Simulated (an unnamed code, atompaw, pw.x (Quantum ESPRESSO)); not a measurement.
# tungsten (W) (sc): variants of one PAW (atompaw) potential in the solid

| Item | Value |
| --- | --- |
| Element | W |
| Generator | atompaw 4.2.0.5 |
| Type | PAW |
| Functional | PBE |
| Relativity | scalar-relativistic |
| Frozen core | [Kr] 4d10 4f14 |
| Valence charge | 14 |
| Reference configuration | 5s2 5p6 5d4.5 6s1.5 6p0 |
| Partial waves | 5s (bound): rc 1.95 bohr; 6s (bound): rc 2.90 bohr; 5p (bound): rc 1.80 bohr; 6p (bound, empty): rc 2.10 bohr; 5d (bound): rc 2.90 bohr; 5d channel at 1.25 Ry: rc 2.90 bohr |
| Local potential | bessel scheme, radius 2.85 bohr |
| Core correction | smooth core density matched at 1.45 bohr |
| Augmentation charge | sinc compensation charge, radius 2.10 bohr; PAW radius 2.90 bohr; waves and projectors: custom rrkj vanderbiltortho |

Crystal test: sc W in pw.x 7.5, no spin, 12³ k-points, Fermi–Dirac smearing 0.01 Ry, cutoffs set for each file from its atomic test. The reference is all-electron LAPW (unnamed code) with the same functional, mesh and smearing; V0 and B0 come from Birch–Murnaghan fits to the pressures at five volumes. Errors are pseudo minus all-electron; Δ is the rms difference of the E(V) curves that follow from these fits, minima aligned, over ±6 % about the mean V0. Mesh and smearing are coarse, so the numbers serve the comparison and aren't converged zero-temperature values; the lattice is a test structure that the element need not adopt.

All-electron: a0 = 2.638 Å (V0 = 18.36 Å³/atom), B0 = 216.4 GPa.

Base: The largest radius (2.90 bohr) exceeds half the bond length (2.50 bohr), so the spheres overlap, which is one possible source of error among others. This is a poor potential for the solid.

2 further variants are left out: they gave no file fit for a test, a broken result, the same result as the base, or pressures whose basis-set error rivals the error shown.

A dash in a converged row means that the minimum lies outside the volumes sampled.

| change | cutoffs (Ry) | pw.x | a0 (Å) | a0 error (%) | B0 error (%) | Δ (meV/atom) | mean pressure error (GPa) |
| --- | --- | --- | --- | --- | --- | --- | --- |
| base | 55/550 | converged | 2.674 | +1.38 | +2.1 | 37.5 | +9.72 |
| all radii scaled by about 0.75 (s 1.46, p 1.36, d 2.18 bohr); local potential bessel scheme, radius 2.14 bohr; augmentation sinc compensation charge, radius 1.58 bohr; PAW radius 2.18 bohr; waves and projectors: custom rrkj vanderbiltortho; core correction smooth core density matched at 1.10 bohr | 100/900 | converged | 2.641 | +0.13 | +0.6 | 3.4 | +0.82 |
| all radii scaled by about 0.88 (s 1.72, p 1.60, d 2.56 bohr); local potential bessel scheme, radius 2.52 bohr; augmentation sinc compensation charge, radius 1.86 bohr; PAW radius 2.56 bohr; waves and projectors: custom rrkj vanderbiltortho; core correction smooth core density matched at 1.28 bohr | 70/700 | converged | 2.652 | +0.53 | +1.5 | 14.3 | +3.53 |

Give the row for: all radii scaled by about 1.16 (s 2.26, p 2.08, d 3.36 bohr); local potential bessel scheme, radius 3.30 bohr; augmentation sinc compensation charge, radius 2.44 bohr; PAW radius 3.36 bohr; waves and projectors: custom rrkj vanderbiltortho; core correction smooth core density matched at 1.68 bohr.

pw.x: converged; mean pressure error (GPa): +39.26.

Timing: 4 of the runs behind this (atompaw) needed 13 to 14 s of wall time each, on one thread of Intel Xeon Platinum 8375C. Launch command: `atompaw < W.input > W.log`. The hosts were shared with other jobs.
